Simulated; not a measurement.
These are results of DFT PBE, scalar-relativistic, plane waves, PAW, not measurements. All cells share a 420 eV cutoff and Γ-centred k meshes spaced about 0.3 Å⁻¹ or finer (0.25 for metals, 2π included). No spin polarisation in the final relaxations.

These are static total energies at zero pressure. All come from trial cells, and lower structures may exist.

Question: These unrelaxed guesses for Mg3ZrN2 are each relaxed within their symmetry. Order them by the energy at which they end, lowest first.
A.

Space group P-3m1 (No. 164). a = 3.200 Å, b = 3.200 Å, c = 9.500 Å, α = 90.00°, β = 90.00°, γ = 120.00°
```csv
atom,site,symmetry,x,y,z
Mg,2d,3m.,0.6667,0.3333,0.2420
Mg,1b,-3m.,0.0000,0.0000,0.5000
Zr,1a,-3m.,0.0000,0.0000,0.0000
N,2d,3m.,0.3333,0.6667,0.1120
```

B.

Space group P-6m2 (No. 187). a = 3.200 Å, b = 3.200 Å, c = 9.500 Å, α = 90.00°, β = 90.00°, γ = 120.00°
```json
{"atom": "Mg", "site": "2h", "symmetry": "3m.", "x": "0.3333", "y": "0.6667", "z": "0.7530"}
{"atom": "Mg", "site": "1b", "symmetry": "-6m2", "x": "0.0000", "y": "0.0000", "z": "0.5000"}
{"atom": "Zr", "site": "1a", "symmetry": "-6m2", "x": "0.0000", "y": "0.0000", "z": "0.0000"}
{"atom": "N", "site": "2i", "symmetry": "3m.", "x": "0.6667", "y": "0.3333", "z": "0.8810"}
```

Answer: A (ends in P-3m1, 0 meV/atom), B (ends in P-6m2, 70 meV/atom).

A magnetic state wasn't ruled out in cells without spin, among them P-6m2. With atoms moved at random, P-3m1 and P-6m2 came back. Some types were kept out of the candidates beforehand, so the set may lack a known form.

Run times: 4 of the runs behind this (PBE cell relaxation; inputs of 6 atoms) took 20 s to 2.3 min of wall time each, on one thread of Intel Xeon Platinum 8259CL (Skylake/Cascade Lake). Launch command: `dft run input.yaml --threads 1 --pin off --max-ram 2560MiB --backend cpu --events-out ev --progress --plain --runs-dir out`. The hosts were shared with other jobs. The program was a development build.
